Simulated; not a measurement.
Structures of CsAl2: which is lowest?

Plane-wave DFT with scalar-relativistic PAW potentials, cutoff 420 eV, Γ-centred meshes chosen by cell and gap, Gaussian smearing with energies taken to zero width. Every cell was relaxed (cell and atoms) in a run of its own, within the symmetry of its start. Functional: PBE.

Relaxed structures (starts from databases or built by putting these elements on another compound's sites):
A. P6/mmm, 3 atoms in the computed cell, a = 4.545 Å, c = 6.329 Å; sites (symmetry × multiplicity) Cs 6/mmm × 1, Al -6m2 × 2; start: built
B. Fd-3m, 6 atoms in the computed cell, a = 8.900 Å; sites (symmetry × multiplicity) Cs -43m × 8, Al .-3m × 16; start: built
C. I4/mmm, 3 atoms in the computed cell, a = 3.883 Å, c = 13.763 Å; sites (symmetry × multiplicity) Cs 4/mmm × 2, Al -4m2 × 4; start: built

**Question.** Rank them by energy. Could pressure change the order?

**Answer.**
| structure | group | E − E(lowest) (meV/atom) | V (Å³/atom) | gap on mesh (eV) |
| --- | --- | --- | --- | --- |
| A | P6/mmm | 0.0 | 37.74 | 0.00 |
| C | I4/mmm | 82 | 34.59 | 0.00 |
| B | Fd-3m | 129 | 29.37 | 0.00 |

A is lowest, 82 meV/atom under C. B is denser by 8.37 Å³/atom, so pressure favours it: ΔE/ΔV, with ΔE in eV and 1 eV/Å³ = 160.2 GPa, gives about 2.5 GPa for equal enthalpy if both cells were rigid, a rough figure since the two compress differently. Other structures may lie lower than all of these, and vibrations aren't counted.

Spin-orbit coupling is left out, which matters for the bands of heavy elements.

Cost: 3 timed runs behind this (PBE cell relaxation; inputs of 3 to 6 atoms) took 35 s to 2 min of wall time each, on one thread of Arm Neoverse V1. Launch command: `dft run input.yaml --threads 1 --pin off --max-ram 2560MiB --backend cpu --events-out ev --progress --plain --runs-dir out`. The hosts were shared with other jobs. The program was a development build.
